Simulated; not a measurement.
# LaGa2 (AlB2 type): zero-pressure volume and bulk modulus with revPBE + D4

An exercise on one series of results from a longer session: the logs are not shown, and one member is left open.

Computed with an electronic-structure code (DFT revPBE + D4, scalar-relativistic, plane waves, PAW, unless a step's input says otherwise).

2 further runs of the same task are left out: 2 set aside as unsound or not needed.

## The structure to begin with

The structure is hexagonal, space group P6/mmm (No. 191). The conventional cell has a = 4.303 Å, b = 4.303 Å, c = 4.437 Å, α = 90.00°, β = 90.00°, γ = 120.00°. Around La (site symmetry 6/mmm) lie 12 Ga at 3.33 Å. Ga (site symmetry -6m2) has 3 Ga at 2.48 Å as nearest neighbours.

Structure file:

```xyz
3
Lattice="4.3033 0.0000 0.0000 -2.1517 3.7268 0.0000 0.0000 0.0000 4.4372" Properties=species:S:1:pos:R:3 pbc="T T T"
La    0.0000    0.0000    0.0000
Ga    0.0000    2.4845    2.2186
Ga    2.1517    1.2423    2.2186
```

At PBE, an earlier run found 1.28 GPa for this cell of 23.721 Å³/atom (8×8×6 mesh), no gap.

The first run:

Input file input.yaml:

```yaml
crystal:
  lattice:
    - [4.3033393601, 0.0, 0.0]
    - [-2.1516696801, 3.726801207, 0.0]
    - [0.0, 0.0, 4.4371601256]
  atoms:
    - { symbol: La, position: [0.0, 0.0, 0.0] }
    - { symbol: Ga, position: [0.3333333333, 0.6666666667, 0.5] }
    - { symbol: Ga, position: [0.6666666667, 0.3333333333, 0.5] }
basis:
  ecutwfc: 420
  ecutrho_ratio: 4
kpoints:
  mp_grid: { grid: [8, 8, 6] }
hamiltonian:
  xc: revpbe
  dispersion: d4
scf:
  occupations: { method: gaussian, width: 0.05 }
output:
  forces: true
  stress: true
  eigenvalues: true
relax:
  f_tol: 0.02
  max_steps: 40
  cell: { stress_tol: 0.2, fix: [volume] }
```

Run with:

```
$ dft run input.yaml --threads 4 --pin off --max-ram 6144MiB --backend cpu --events-out ev --progress --plain --runs-dir out
```

Among the steps run: At the given cell; Stepping to 23.503 Å³/atom; Stepping to 23.237 Å³/atom; Volume × 0.98 of the new zero; Volume × 1.02 of the new zero; Volume × 0.96 of the new zero; Volume × 1.04 of the new zero.

One table of the session follows, with a row left open; its other results are not shown here.

It belongs to the step «Energy and pressure against volume». 

```
volume (Å³/atom)  energy (meV/atom)  pressure (GPa)
          22.307               8.41            2.94
          22.772                  ?               ?
          23.237               0.00            0.01
          23.701               1.96           -1.34
          24.166               7.59           -2.53
```

**Question.** Estimate the row for volume (Å³/atom) = 22.772.

Worked estimate for «energy (meV/atom)». A straight line through the neighbours (22.307, 8.41) and (23.237, 0.00) gives 8.41 + (0.00 − 8.41) × (22.772 − 22.307) / (23.237 − 22.307) = 4.21; a parabola fitted to 3 rows on both sides gives 2.15.

As computed: energy (meV/atom): 2.16; pressure (GPa): 1.49. In «energy (meV/atom)» the line misses by +2.05 and the parabola by -0.01.

Cost: 8 of the runs behind this (inputs of 3 atoms) took 3.8 to 5.2 s of wall time each (median 3.9 s), on 4 threads of Arm Neoverse V1. Of these: PBE fixed-volume relaxation, 4.1 s. The hosts were shared, so the times are rough. The program was a development build.
